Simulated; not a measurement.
# Review of an SCF result for Sn₇RuO₁₆

The cell (24 atoms) is Sn₇RuO₁₆ as a small unrelaxed cell with one substitutional d or f atom. One Sn of COD entry 1000062 is replaced by Ru, with no charge compensation. Forces or pressure are large, so the cell is far from its computed equilibrium.

Computed with DFT, PBE+U, PAW, plane waves, scalar-relativistic in a development build ahead of 0.2.0.

```yaml
crystal:
  lattice:
    - [4.738, 0.0, 0.0]
    - [0.0, 9.476, 0.0]
    - [0.0, 0.0, 6.373]
  atoms:
    - { symbol: Sn, position: [0.0, 0.0, 0.0] }
    - { symbol: Sn, position: [0.0, 0.0, 0.5] }
    - { symbol: Sn, position: [0.0, 0.5, 0.0] }
    - { symbol: Sn, position: [0.0, 0.5, 0.5] }
    - { symbol: Sn, position: [0.5, 0.25, 0.25] }
    - { symbol: Ru, position: [0.5, 0.25, 0.75], spin: 0.2 }
    - { symbol: Sn, position: [0.5, 0.75, 0.25] }
    - { symbol: Sn, position: [0.5, 0.75, 0.75] }
    - { symbol: O, position: [0.3071, 0.15355, 0.0] }
    - { symbol: O, position: [0.3071, 0.15355, 0.5] }
    - { symbol: O, position: [0.3071, 0.65355, 0.0] }
    - { symbol: O, position: [0.3071, 0.65355, 0.5] }
    - { symbol: O, position: [0.1929, 0.40355, 0.25] }
    - { symbol: O, position: [0.1929, 0.40355, 0.75] }
    - { symbol: O, position: [0.1929, 0.90355, 0.25] }
    - { symbol: O, position: [0.1929, 0.90355, 0.75] }
    - { symbol: O, position: [0.6929, 0.34645, 0.0] }
    - { symbol: O, position: [0.6929, 0.34645, 0.5] }
    - { symbol: O, position: [0.6929, 0.84645, 0.0] }
    - { symbol: O, position: [0.6929, 0.84645, 0.5] }
    - { symbol: O, position: [0.8071, 0.09645, 0.25] }
    - { symbol: O, position: [0.8071, 0.09645, 0.75] }
    - { symbol: O, position: [0.8071, 0.59645, 0.25] }
    - { symbol: O, position: [0.8071, 0.59645, 0.75] }
magnetization:
  spin_polarized: true
hamiltonian:
  xc: pbe
  pseudopotentials: { kind: paw }
  hubbard: { sites: [{ species: Ru, l: d, u_eff: 1.4 }] }
basis:
  ecutwfc: 420
kpoints:
  mp_grid: { grid: [2, 1, 2] }
scf:
  occupations: { method: gaussian, width: 0.02 }
  lower_state_search: "off"
output:
  forces: true
  stress: true
```

Command:
```sh
dft run input.yaml --threads 4 --pin off --max-ram 9216MiB --backend cpu --events-out ev --progress --plain --runs-dir out
```

Time: 10 s on 4 threads of Arm Neoverse V2 (shared host), peak memory 1.1 GiB.

The end of the output:

```
SCF converged after 18 iterations
Magnetization: 2.0000 μB (106.0000 up, 104.0000 down)
Absolute magnetization: 2.1267 μB (∫|ρ↑−ρ↓|, with the PAW one-centre terms)
Spin contamination: 0.0075 ħ² per cell (⟨S²⟩ above its minimum at these occupations)
Per-site moments (μB) at R_I (Å): [(0.0007, 0.8462), (0.0007, 0.8462), (0.0007, 0.8462), (0.0007, 0.8462), (-0.0011, 0.8462), (1.1806, 0.8462), (0.0001, 0.8462), (-0.0002, 0.8462), (0.0613, 0.8462), (0.0613, 0.8462), (0.0030, 0.8462), (0.0030, 0.8462), (0.0061, 0.8462), (0.0572, 0.8462), (0.0014, 0.8462), (-0.0002, 0.8462), (0.0613, 0.8462), (0.0613, 0.8462), (0.0030, 0.8462), (0.0030, 0.8462), (0.0061, 0.8462), (0.0572, 0.8462), (0.0014, 0.8462), (-0.0002, 0.8462)]
Free energy (F): -57122.315345 eV
Harris-Foulkes:  -57122.315345 eV  (|F-HF|=1.18e-9)
Internal energy: -57122.315345 eV  (E = F + TS)
E sigma→0 (E₀):  -57122.315345 eV
Fermi energy:    10.478276 eV
--- Forces (eV/Å), atoms counted from 1 ---
  atom   1  Sn     0.05582404     0.07671866    -0.02056673
  atom   2  Sn     0.05582404     0.07671866     0.02056673
  atom   3  Sn    -0.05582404    -0.07671866    -0.02056673
  atom   4  Sn    -0.05582404    -0.07671866     0.02056673
  atom   5  Sn    -0.00000000     0.00000000     0.00000000
  atom   6  Ru     0.00000000     0.00000000     0.00000000
  atom   7  Sn    -0.00000000     0.00000000    -0.00000000
  atom   8  Sn     0.00000000     0.00000000     0.00000000
  atom   9  O      0.38973981     0.38956736    -0.81114004
  atom  10  O      0.38973981     0.38956736     0.81114004
  atom  11  O     -0.17420385    -0.17314479    -0.03268827
  atom  12  O     -0.17420385    -0.17314479     0.03268827
  atom  13  O      0.04380789    -0.08602971    -0.00000000
  atom  14  O      1.27804085    -1.18645230    -0.00000000
  atom  15  O      0.23000960    -0.18857898    -0.00000000
  atom  16  O      0.06767919    -0.16561302     0.00000000
  atom  17  O     -0.38973981    -0.38956736    -0.81114004
  atom  18  O     -0.38973981    -0.38956736     0.81114004
  atom  19  O      0.17420385     0.17314479    -0.03268827
  atom  20  O      0.17420385     0.17314479     0.03268827
  atom  21  O     -0.04380789     0.08602971    -0.00000000
  atom  22  O     -1.27804085     1.18645230    -0.00000000
  atom  23  O     -0.23000960     0.18857898     0.00000000
  atom  24  O     -0.06767919     0.16561302     0.00000000
--- Stress (GPa, compression-positive) ---
        6.767988       0.424356      -0.000000
        0.424363       6.757499      -0.000000
       -0.000000      -0.000000       9.750159
  P = ⅓ Tr σ = 7.7585 GPa (77.585 kbar)
```

The mesh is coarse, so energy differences (and at times their sign) aren't converged.

A static U favours moments and orbital order; the result depends on U and need not be the measured state. With one magnetic atom in the cell its copies can only be parallel; orders in a larger cell may lie lower.

Site moments are taken inside atomic spheres and don't add up to the total.

Eigenvalues of the Hubbard occupation matrices: Ru6 up 0.44 0.45 0.98 0.99 0.99, down 0.29 0.30 0.39 0.41 0.98.

Task: Has the SCF ended in the lowest solution? If not, by how much is it too high?

Result: No lower state turned up: it is the lowest of 2 states reached by 12 converged runs, and the next lies 29.3 meV/atom higher (non-magnetic (no spin polarisation), no gap on the k-mesh). That doesn't prove a ground state. The order of the states may change once the cell relaxes. Orders that need a larger cell or non-collinear spins weren't tried.
